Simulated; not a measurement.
## Telling polymorphs of LiNbO3 apart by 93Nb

Level of theory: DFT, r2SCAN, plane waves and PAW, scalar-relativistic, 500 eV cutoff. Q(93Nb) = -320.0 mb, I = 9/2. The cells come from the COD, with the atoms relaxed (PBE, cell held). Calculated pressures reach 5 GPa in size and forces 0.3 eV/Å in them. Spin–orbit coupling is left out.

Question: A calculated 93Nb parameter set reads: |C_Q| = 58.5 MHz, η = 0.00. Which structure does it belong to?
A. R-3c, 10 atoms in the cell run; Nb site: 6 O at 1.98 Å
B. R-3, 10 atoms in the cell run; Nb site: 6 O at 1.89–2.14 Å

Answer: B. LiNbO3 in R-3 gives |C_Q| = 58.5 MHz, η = 0.00; there Nb has 6 O at 1.89–2.14 Å. LiNbO3 in R-3c gives |C_Q| = 2.54 MHz, η = 0.00; there Nb has 6 O at 1.98 Å.

Timing: of two timed runs behind this, the shorter needed 9 s of wall time and the longer 9.2 s, on 4 threads of Arm Neoverse V1 or Intel Xeon Platinum 8488C (Sapphire Rapids). Shared hosts; development build.
